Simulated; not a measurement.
# RbH (rocksalt) under strain

RbH built on the rocksalt prototype, relaxed with r2SCAN in a PAW code. Space group Fm-3m (No. 225), cubic; conventional cell a = 6.004 Å, 27.06 Å³ an atom. Around Rb lie 6 H at 3.00 Å; around H lie 6 Rb at 3.00 Å.

The axes x, y and z are those of this cell:
```yaml
crystal:
  lattice:
    - [0.00000, 3.00212, 3.00212]
    - [3.00212, 0.00000, 3.00212]
    - [3.00212, 3.00212, 0.00000]
  atoms:
    - { symbol: Rb, position: [0.00000, 0.00000, 0.00000] }
    - { symbol: H, position: [0.50000, 0.50000, 0.50000] }
```

Unstrained: The PBE gap is direct at L: 2.911 eV. With r2SCAN the gap is 3.323 eV and direct, at L. The HSE06 gap is direct at L: 3.907 eV. Meshes: PBE 8×8×8, r2SCAN 8×8×8, HSE06 6×6×6. Strains are changes of length per length. After each strain the atoms were relaxed again with r2SCAN within the symmetry that the strain leaves, so tilts or polar shifts that break it weren't tested; points keep the names that they have in the unstrained zone. No spin polarisation and no zero-point or thermal motion.

Changes of the least gap in eV (an overlap counts as a negative gap):
```json
{"strain": "epitaxial -3.0 % in the plane normal to [111], free normal strain +1.97 %", "volume change (%)": "-4.1", "space group": "R-3m", "PBE": "-0.131", "r2SCAN": "-0.118", "HSE06": "-0.121", "G0W0@PBE (mesh)": "-0.13", "energy rise, r2SCAN (meV/atom)": "3.8"}
{"strain": "uniaxial +0.5 % along z", "volume change (%)": "+0.5", "space group": "I4/mmm", "PBE": "+0.002", "r2SCAN": "+0.002", "HSE06": "+0.001", "G0W0@PBE (mesh)": "0.00", "energy rise, r2SCAN (meV/atom)": "0.1"}
{"strain": "uniaxial +3.0 % along x", "volume change (%)": "+3.0", "space group": "I4/mmm", "PBE": "+0.009", "r2SCAN": "+0.009", "HSE06": "+0.002", "G0W0@PBE (mesh)": "0.00", "energy rise, r2SCAN (meV/atom)": "1.9"}
{"strain": "isotropic -0.5 % on every length", "volume change (%)": "-1.5", "space group": "Fm-3m", "PBE": "-0.007", "r2SCAN": "-0.008", "HSE06": "-0.003", "G0W0@PBE (mesh)": "0.00", "energy rise, r2SCAN (meV/atom)": "0.2"}
{"strain": "epitaxial -2.5 % in the xy plane, free normal strain +0.77 %", "volume change (%)": "-4.2", "space group": "I4/mmm", "PBE": "-0.026", "r2SCAN": "-0.027", "HSE06": "-0.015", "G0W0@PBE (mesh)": "-0.02", "energy rise, r2SCAN (meV/atom)": "3.6"}
```
Unstrained, G0W0@PBE with 225 empty bands, a screening cutoff of 150 eV and a 4×4×4 mesh gives 5.03 eV on its mesh; the band count follows the volume. No extrapolation in bands, cutoff or mesh was made for G0W0.

Epitaxial -3.0 % in the plane normal to [111], free normal strain +1.97 %. HSE06: the gap goes from 3.907 to 3.786 eV (-0.121 eV); it turns from direct (L) to indirect (L → L [(1/2, 1/2, 1/2)]); the L points, equivalent before, split by 111 meV, and the valence top lies at those like (0, 0, 1/2); the L points, equivalent before, split by 106 meV, and the conduction bottom lies at those like (1/2, 1/2, 1/2). Stress change with r2SCAN, compression positive: xx +0.52, yy +0.52, zz +0.52, xy -0.26, xz -0.26, yz -0.26 GPa.

Uniaxial +0.5 % along z, other directions held. HSE06: the gap goes from 3.907 to 3.908 eV (+0.001 eV). Stress change with r2SCAN, compression positive: xx -0.02, yy -0.02, zz -0.14 GPa.

Uniaxial +3.0 % along x, other directions held. HSE06: the gap goes from 3.907 to 3.909 eV (+0.002 eV). Stress change with r2SCAN, compression positive: xx -0.71, yy -0.12, zz -0.12 GPa.

Isotropic -0.5 % on every length. HSE06: the gap goes from 3.907 to 3.904 eV (-0.003 eV). Stress change with r2SCAN, compression positive: xx +0.19, yy +0.19, zz +0.19 GPa. For HSE06, dE_g/d ln V = 0.2 eV over this step.

Epitaxial -2.5 % in the xy plane, free normal strain +0.77 %. HSE06: the gap goes from 3.907 to 3.892 eV (-0.015 eV). Stress change with r2SCAN, compression positive: xx +0.89, yy +0.89, zz 0.00 GPa.

The meshes of the hybrids are coarse, so their gaps aren't converged to the digits shown.

Time and hardware: 24 timed runs behind this (inputs of 2 atoms) needed 1.8 s to 2.1 min of wall time each (median 22 s), on 2 threads (processor not recorded). Among them: PBE single point (6 runs), 1.8 to 3.4 s each; r2SCAN single point (6 runs), 4.5 to 7.8 s each; HSE06 single point (6 runs), 90 s to 2.1 min each. Launch command: `dft run input.yaml --threads 2 --pin off --max-ram 2211MiB --backend cpu --events-out ev --progress --plain --runs-dir out`. Each time covers all that its run computed. The program was a development build.
